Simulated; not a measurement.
Crystal: PtS.

```xyz
2
Lattice="0.0000 2.8954 2.8954 2.8954 0.0000 2.8954 2.8954 2.8954 0.0000" Properties=species:S:1:pos:R:3 pbc="T T T"
Pt    0.0000    0.0000    0.0000
S     1.4477    1.4477    1.4477
```

The cell comes from a database or a generator and needn't be the stable form of this composition.

Base run:

| Quantity | Value |
| --- | --- |
| Program | unnamed code |
| Functional | LDA |
| Potentials or basis | built-in PAW |
| Cutoff | 420 eV (not typed: the program's choice for these potentials) |
| k mesh | 6 × 6 × 6 |
| Occupations | gaussian, width 0.05 eV |
| Spin | collinear spin, ferromagnetic start |
| Starting moments | [0.5, 0.0] μB |

Its results: band gap on the k mesh none (metal or under the smearing width); pressure -19.5 GPa; net moment 0.00 μB per cell.

Task: The run is repeated on the same cell with these changes: functional from LDA to r2SCAN; cutoff from 420 eV (not typed: the program's choice for these potentials) to 500 eV (not typed: the program's choice for these potentials). What comes out?

Result: Band gap on the k mesh none (metal or under the smearing width); pressure -16.2 GPa; net moment 0.00 μB per cell.

Caveats: so large a pressure means that the cell lies far from this level's equilibrium, or that cutoff or potentials fall short; the PAW data sets come from PBE, with cores solved anew for the run's functional, which leaves a small shift of forces and pressure; the starting moments weren't kept; the magnetic or orbital state may not be the lowest (some runs).

Wall-clock times with 2 atoms in the input: LDA single point, 1.6 s; r2SCAN single point, 7.6 s. They ran on 2 threads of Arm Neoverse V1. Launch command: `dft run input.yaml --threads 2 --pin off --max-ram 5632MiB --backend cpu --events-out ev --progress --plain --runs-dir out`. This isn't a like-for-like benchmark. The hosts were shared, so the times are rough. The program was a development build.
